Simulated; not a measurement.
# YbSi2 (AlB2 type): zero-pressure volume and bulk modulus with r²SCAN

One table from this session's results is given with a row withheld; the runs are named, their logs left out.

Method: DFT r²SCAN, scalar-relativistic, plane waves, PAW.

2 further runs of the same task are left out: 1 that didn't finish, 1 set aside as unsound or not needed.

## Starting point

The structure is hexagonal, space group P6/mmm (No. 191). Conventional cell: a = 3.946 Å, b = 3.946 Å, c = 3.719 Å, α = 90.00°, β = 90.00°, γ = 120.00°. Around Yb (site symmetry 6/mmm) lie 12 Si at 2.94 Å. Si (site symmetry -6m2) has 3 Si at 2.28 Å and 6 Yb at 2.94 Å as nearest neighbours.

Structure file:

```
Yb Si
1.0
     3.94590    0.00000    0.00000
    -1.97295    3.41725    0.00000
     0.00000    0.00000    3.71927
Yb Si
1 2
Direct
  0.00000 0.00000 0.00000
  0.33333 0.66667 0.50000
  0.66667 0.33333 0.50000
```

An earlier run on this cell at PBE gave 9.00 GPa at 16.717 Å³/atom (8×8×6 mesh), metallic. The cell is compressed at this level.

The first run:

The input, input.yaml:

```yaml
crystal:
  lattice:
    - [3.9458968748, 1.0e-10, 0.0]
    - [-1.9729484375, 3.4172469342, 0.0]
    - [0.0, 0.0, 3.7192682588]
  atoms:
    - { symbol: Yb, position: [0.0, 0.0, 0.0] }
    - { symbol: Si, position: [0.3333333333, 0.6666666667, 0.5] }
    - { symbol: Si, position: [0.6666666667, 0.3333333333, 0.5] }
basis:
  ecutwfc: 500
  ecutrho_ratio: 4
kpoints:
  mp_grid: { grid: [8, 8, 6] }
hamiltonian:
  xc: r2scan
scf:
  occupations: { method: gaussian, width: 0.05 }
output:
  forces: true
  stress: true
  eigenvalues: true
relax:
  f_tol: 0.02
  max_steps: 40
  cell: { stress_tol: 0.2, fix: [volume] }
```

Command:

```
$ dft run input.yaml --threads 4 --pin off --max-ram 6144MiB --backend cpu --events-out ev --progress --plain --runs-dir out
```

Steps of the session up to this table: At the given cell; Stepping to 17.643 Å³/atom; Stepping to 18.221 Å³/atom; Stepping to 18.261 Å³/atom; Volume × 0.98 of the new zero; Volume × 1.02 of the new zero; Volume × 0.96 of the new zero; Volume × 1.04 of the new zero.

One table of the session follows, with a row left open; its other results are not shown here.

It belongs to the step «Energy and pressure against volume». 

| volume (Å³/atom) | energy (meV/atom) | pressure (GPa) |
| --- | --- | --- |
| 17.531 | 7.04 | 3.36 |
| 17.896 | 1.67 | 1.57 |
| 18.261 | 0.00 | 0.03 |
| 18.626 | ? | ? |
| 18.992 | 6.00 | -2.63 |

Q: Estimate the row for volume (Å³/atom) = 18.626 from the others.

Worked estimate for «energy (meV/atom)». A straight line through the neighbours (18.261, 0.00) and (18.992, 6.00) gives 0.00 + (6.00 − 0.00) × (18.626 − 18.261) / (18.992 − 18.261) = 3.00; a parabola fitted to 3 rows on both sides gives 1.44.

The run gave: energy (meV/atom): 1.48; pressure (GPa): -1.36. In «energy (meV/atom)» the line misses by +1.52 and the parabola by -0.04.

Wall-clock times with 3 atoms in the input, where recorded: PBE fixed-volume relaxation, 6.2 s; r2SCAN fixed-volume relaxation (8 runs), 8 to 9.1 s each. They ran on 4 threads of Arm Neoverse V1. This isn't a like-for-like benchmark. The hosts were shared with other jobs. The program was a development build.
